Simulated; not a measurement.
## Notes on a calculation: LuSb (CsCl-type structure)

Computed with an electronic-structure code (plane waves, PAW, 420 eV cutoff): PBE, scalar-relativistic, no spin polarisation, 10×10×10 k-mesh, Gaussian smearing of 0.05 eV. The datasets are the program's generated set soft_2.

This is a trial structure: such lanthanide and actinide compounds mostly take the rock-salt structure.

The start:

```
CELL_PARAMETERS angstrom
3.64411 0.00000 0.00000
0.00000 3.64411 0.00000
0.00000 0.00000 3.64411
ATOMIC_POSITIONS crystal
Lu 0.00000 0.00000 0.00000
Sb 0.50000 0.50000 0.50000
```

The first steps of the search for zero pressure:

| run | level | k-mesh | kind | V (Å³/atom) | P (GPa) | gap on the mesh (eV) |
| --- | --- | --- | --- | --- | --- | --- |
| 1 | PBE | 10×10×10 | fixed cell | 24.20 | 5.9 | metal |

Task: At which volume does PBE reach zero pressure?

Result: About 26.2 Å³/atom, about 8 % over the start.

The steps that followed:

| run | level | k-mesh | kind | V (Å³/atom) | P (GPa) | E − E(final) (meV/atom) | gap on the mesh (eV) |
| --- | --- | --- | --- | --- | --- | --- | --- |
| 2 | PBE | 10×10×10 | fixed cell | 25.15 | 2.7 | 8.2 | metal |
| 3 | PBE | 10×10×10 | fixed cell | 26.17 | -0.1 | 0.0 | metal |

Cell and atoms are those of this level's equilibrium.

The final structure (symmetry read at 0.01 Å). The structure is cubic, space group Pm-3m (No. 221). The conventional cell has a = 3.740 Å, b = 3.740 Å, c = 3.740 Å, α = 90.00°, β = 90.00°, γ = 90.00°. Around Lu (site symmetry m-3m) lie 8 Sb at 3.24 Å. Sb (site symmetry m-3m) is surrounded by 8 Lu at 3.24 Å. (Shells end 15 % past the nearest neighbour.)

```json
{"atom": "Lu", "site": "1a", "symmetry": "m-3m", "x": "0.0000", "y": "0.0000", "z": "0.0000"}
{"atom": "Sb", "site": "1b", "symmetry": "m-3m", "x": "0.5000", "y": "0.5000", "z": "0.5000"}
```

At the final geometry the gap, band path included, is zero (metallic). The equation of state gives B0 = 66 GPa and B0′ = 4.2. Against the elements' standard states, run alike and uncorrected, the formation energy is -0.65 eV/atom. 

**Why it comes out so.**

Formal charges Lu³⁺, Sb³⁻ balance and leave closed shells on every ion, yet the run finds no gap: the anions' valence bands overlap the cations' empty bands by 1.0 eV on the mesh. A better functional would shrink the overlap, but with one this large it would likely leave a semimetal or metal.

Bader charges against formal ones: Lu +1.42 (+3), Sb −1.42 (−3). The cations give up 47 % of the formal charge; Bader charges stay under formal ones because the anions' density reaches into the cations' basins, the more so the higher the formal charge and the softer the anion.

These numbers lack spin–orbit coupling. A displaced or strained copy of the relaxed cell lay 1.5 meV/atom lower, so the structure isn't a true minimum at this level, unless the mesh, which matters in a metal, makes it so.

Run times: 13 of the runs behind this (PBE single point; inputs of 2 atoms) took 3.1 to 15 s of wall time each (median 3.3 s), on 2 threads of Arm Neoverse V1. Launch command: `dft run input.yaml --threads 2 --pin off --max-ram 2662MiB --backend cpu --events-out ev --progress --plain --runs-dir out`. The hosts were shared, and the program was a development build.
